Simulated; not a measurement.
All numbers below come from an electronic-structure code, DFT PBE, scalar-relativistic, plane waves, PAW. Settings: cutoff 420 eV, Γ-centred meshes spaced at most about 0.3 Å⁻¹, and about 0.25 Å⁻¹ or finer for metals (2π included), Gaussian smearing. No spin polarisation in the final relaxations.

Temperature and zero-point effects are left out. All come from trial cells, and lower structures may exist.

Question: These unrelaxed guesses for InGa₃P₂ are each relaxed within their symmetry. Order them by the energy at which they end, lowest first.
A.

Space group P-3m1 (No. 164). a = 4.438 Å, b = 4.438 Å, c = 7.226 Å, α = 90.00°, β = 90.00°, γ = 120.00°
```json
{"atom": "In", "site": "1a", "symmetry": "-3m.", "x": "0.0000", "y": "0.0000", "z": "0.0000"}
{"atom": "Ga", "site": "1b", "symmetry": "-3m.", "x": "0.0000", "y": "0.0000", "z": "0.5000"}
{"atom": "Ga", "site": "2d", "symmetry": "3m.", "x": "0.6667", "y": "0.3333", "z": "0.3621"}
{"atom": "P", "site": "2d", "symmetry": "3m.", "x": "0.3333", "y": "0.6667", "z": "0.2627"}
```

B.

Space group P6/mmm (No. 191). a = 4.141 Å, b = 4.141 Å, c = 7.861 Å, α = 90.00°, β = 90.00°, γ = 120.00°
```csv
atom,site,symmetry,x,y,z
In,1a,6/mmm,0.0000,0.0000,0.0000
Ga,2d,-6m2,0.3333,0.6667,0.5000
Ga,1b,6/mmm,0.0000,0.0000,0.5000
P,2e,6mm,0.0000,0.0000,0.7278
```

C.

Space group Fmmm (No. 69). a = 5.979 Å, b = 7.931 Å, c = 11.460 Å, α = 90.00°, β = 90.00°, γ = 90.00°
| atom | site | symmetry | x | y | z |
| --- | --- | --- | --- | --- | --- |
| In | 4b | mmm | 0.5000 | 0.0000 | 0.0000 |
| Ga | 8e | ..2/m | 0.7500 | 0.7500 | 0.0000 |
| Ga | 4a | mmm | 0.0000 | 0.0000 | 0.0000 |
| P | 8c | 2/m.. | 0.0000 | 0.2500 | 0.2500 |

D.

Space group P4mm (No. 99). a = 4.256 Å, b = 4.256 Å, c = 7.293 Å, α = 90.00°, β = 90.00°, γ = 90.00°
```csv
atom,site,symmetry,x,y,z
In,1a,4mm,0.0000,0.0000,0.5449
Ga,2c,2mm.,0.0000,0.5000,0.9659
Ga,1a,4mm,0.0000,0.0000,0.1410
P,1b,4mm,0.5000,0.5000,0.2279
P,1b,4mm,0.5000,0.5000,0.9198
```

Answer: C (ends in Fmmm, 0 meV/atom), A (ends in P-3m1, 10 meV/atom), D (ends in P4mm, 85 meV/atom), B (ends in P6/mmm, 0.53 eV/atom). Even the lowest end lies +0.11 eV/atom against the elements.

The k mesh leaves some 4 meV/atom of noise in the energy of each metallic cell. Cells relaxed within their symmetry can be saddle points. Some types were kept out of the candidates beforehand, so the set may lack a known form.

Cost: 4 of the runs behind this (PBE cell relaxation; inputs of 6 atoms) took 2.3 to 7 min of wall time each, on one thread of Arm Neoverse V2. Launch command: `dft run input.yaml --threads 1 --pin off --max-ram 2560MiB --backend cpu --events-out ev --progress --plain --runs-dir out`. The hosts were shared, so the times are rough. The program was a development build.
